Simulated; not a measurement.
**Run, YbSe**

input.yaml

```yaml
crystal:
  lattice:
    - [-0.033798, 2.88927, 2.792544]
    - [2.872912, -0.071213, 2.829958]
    - [2.841068, 2.894841, -0.039369]
  atoms:
    - { symbol: Yb, position: [0.995498, 0.988199, 0.977639] }
    - { symbol: Se, position: [0.560844, 0.526441, 0.494665] }
kpoints:
  mp_grid: { grid: [5, 5, 5], shift: [0.0, 0.5, 0.0] }
magnetization:
  spin_polarized: false
scf:
  occupations: { method: gaussian, width: 0.1145 }
  lower_state_search: "off"
  max_iter: 200
hamiltonian:
  pseudopotentials: { kind: paw }
  xc: pbe
basis:
  ecutwfc: 420
  fft_grid_basis: typed
output:
  forces: true
  stress: true
  eigenvalues: true
  bader: true
  populations: true
  elf: true
  write_potential: true
  volumetric_format: npy
  dos:
    e_range: [-12, 8]
    de: 0.05
    projected: { site_lists: { Se: [Se], Yb: [Yb] } }
checkpoint:
  read: saved_state
```

Run as

```sh
dft run input.yaml --threads 1 --pin off --max-ram 2560MiB --backend cpu --events-out ev --progress --plain --runs-dir out
```

The run starts from an earlier solution of this cell. 

Parts of the output:

```
Yb: projections on atomic orbitals take those of the free atom [Kr 4d10] 4f14 5s2 5p6 5d0 6s2, of charge +0.00 (hamiltonian.pseudopotentials.projection_atoms); the dataset's partial waves leave at most 1.5e-4 of an orbital's norm unspanned inside its sphere
Pseudopotentials: kind: paw
Pseudopotential: Yb, paw, valence charge 24, recommended cutoff 420 eV (normal), Yb.paw
Pseudopotential: Se, paw, valence charge 16, recommended cutoff 420 eV (normal), Se.paw
Functional definition: PBE
  exchange = pbe_x(kappa = kappa, mu = beta*pi^2/3)
  correlation = pbe_c(beta = beta)
Crystal: 2 atoms, lattice volume = 47.623 Å³
Basis set: ecut = 420 eV, 931 PW (Γ), exchange–correlation on 54×54×60 points (8 copies of the dense FFT grid, shifted against one another)
Bands: 24, of which v1, the nominal top of the filled ones, is band 20 counted from 1 (19 counted from 0)
Symmetry: 1 space group operations
Space group: P1 (ITA 1), of the structure as read, at distance tolerance 3.6e-5 Å
k-points: 63 of 125 (time reversal used)
Initial density: read from a saved state, or passed on in memory by an earlier SCF of this step, an earlier step, the calling program or the single point that the run made first
Functional: x = pbe(κ = 0.804, μ = 0.2195), c = pbe(β = 0.0667)
SCF iter   1: F=—  Δρ=1.06e-3  dr2=4.39e-4
SCF iter   2: F=—  Δρ=4.72e-4  dr2=7.50e-5
SCF iter   3: F=—  Δρ=2.10e-4  dr2=1.81e-5
SCF iter   4: F=—  Δρ=4.88e-5  dr2=5.85e-7
SCF iter   5: F=-19267.5099 eV  Δρ=1.16e-5  dr2=3.88e-8
SCF iter   6: F=-19267.5099 eV  Δρ=2.48e-6  dr2=2.31e-9
Free energy (F): -19267.5099 eV
Harris-Foulkes:  -19267.5099 eV  (|F-HF|=1.15e-9)
Internal energy: -19267.5085 eV  (E = F + TS)
E sigma→0 (E₀):  -19267.5092 eV
Entropy (-TS):   -0.0014 eV (-0.704 meV/atom)
Fermi energy:    13.6557 eV
--- Forces (eV/Å), atoms counted from 1 ---
  atom   1  Yb     0.5989     0.7511     1.8857
  atom   2  Se    -0.5989    -0.7511    -1.8857
--- Stress (GPa, compression-positive) ---
        4.4619      -0.2214      -1.5167
       -0.2214       4.5394      -1.4760
       -1.5167      -1.4760      13.8370
  P = ⅓ Tr σ = 7.6128 GPa (76.128 kbar)
--- Löwdin populations: 2 sites ---
  site symbol       q [e]
     0     Yb     23.9587
     1     Se     16.0021
  spilling = 0.0010 (of n_electrons = 40.0000)
--- Bader charges: 2 sites ---
  site symbol  charge [e]  shift [e]
     0     Yb      1.3881     0.0000
     1     Se     -1.3881     0.0000
```

Origin: a cell with some sites substituted, so it need not be a known compound. Caveats: no spin polarisation, so a magnetic state may lie lower; atoms or cell far from equilibrium; f levels without a U or exact exchange are poorly placed.

It took 51 s on 1 thread of Arm Neoverse N1, on a shared host, peak memory 0.43 GiB, starting from a saved density.
